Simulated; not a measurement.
Method: DFT PBE, scalar-relativistic, plane waves, PAW. All cells share a 420 eV cutoff and Γ-centred k meshes spaced about 0.3 Å⁻¹ or finer (0.25 for metals, 2π included). Collinear spin where magnetic atoms keep a moment.

Relaxed structures of Si7Mo, with energies over the first row. Coordination counts Si atoms around Mo (those within 1.25 times the shortest such distance or 1.15 times the sum of covalent radii, 1.27 where that leaves under three).

| # | form | sites | V (Å³/atom) | coordination | ΔE (meV/atom) | moments |
| --- | --- | --- | --- | --- | --- | --- |
| 1 | P4/mmm | Si 2g, 2h, 2h, 1b; Mo 1a | 14.2 | Mo 10 | 0 | no moments |
| 2 | P-6m2 | Si 2g, 2h, 1c, 2i; Mo 1b | 16.0 | Mo 8 | 18 | no moments |
| 3 | Amm2 | Si 8f, 2b, 4e; Mo 2a | 15.9 | Mo 8 | 146 | no moments |
| 4 | Fm-3m | Si 24d, 4b; Mo 4a | 14.0 | Mo 12 | 155 | no moments |
| 5 | P6/mmm | Si 2c, 4h, 1a; Mo 1b | 15.1 | Mo 12 | 157 | no moments |

A further structure, relaxed alike (no moments):

```xyz
8
Lattice="2.4576 -2.7389 0.0000 2.4576 2.7389 0.0000 0.0000 0.0000 9.2202" Properties=species:S:1:pos:R:3 pbc="T T T"
Si    3.7008    0.1902    6.9023
Si    1.2144    0.1902    2.3179
Si    1.2144   -0.1902    6.9023
Si    3.7008   -0.1902    2.3179
Si    0.0000    0.0000    0.0000
Si    1.2288    1.3695    4.9591
Si    1.2288   -1.3695    4.2611
Mo    2.4576    0.0000    0.0000
```

Problem. Where does it fall in the ranking, and at what energy?

Solution. It falls between rows 2 and 3, 78 meV/atom above row 1, with space group C222 (No. 21) and 15.5 Å³/atom. Counting Si atoms around Mo, this cell has Mo 8 and row 1 has Mo 10. This cell and row 1 both hold Si–Si bonds in all directions. Si on a site of symmetry 1 is surrounded by 5 Si at 2.36–2.62 Å, 1 Mo at 2.64 Å and 1 Si at 2.89 Å; Si on a site of symmetry 222 has 2 Mo at 2.46 Å, 4 Si at 2.62 Å and 2 Mo at 2.74 Å; Si on a site of symmetry 2 has 4 Si at 2.49–2.55 Å and 4 Si at 2.83–2.89 Å; Mo has 2 Si at 2.46 Å and 6 Si at 2.64–2.74 Å.

Even the lowest cell shown lies +0.18 eV/atom against the elements' standard structures at this level. The k mesh leaves some 4 meV/atom of noise in the energy of each metallic cell. Trial moments fell under 0.15 μB along the way in P4/mmm, P-6m2, C222, Amm2, Fm-3m and P6/mmm; another start might hold them. With atoms moved at random, row 2 ended within 5 meV/atom of its own energy, in a cell of lower symmetry. With atoms moved at random, row 1 and the further cell came back. Row 3, row 4 and row 5 had no clear such test and can be saddle points. Some types were kept out of the candidates beforehand, so the set may lack a known form.

Wall-clock times, where recorded: PBE single point (6 runs, 8 atoms), 8.1 to 23 s each on one thread; PBE cell relaxation (6 runs, 8 atoms), 12 s to 6.8 min each on one thread; PBE phonon run, 3.6 min on 3 threads. They ran on Intel Xeon Platinum 8488C (Sapphire Rapids). Launch command of the longest: `dft run input.yaml --threads 1 --pin off --max-ram 2560MiB --backend cpu --events-out ev --progress --plain --runs-dir out`. The times give a sense of scale, and aren't a controlled comparison. The hosts were shared, so the times are rough. The program was a development build.
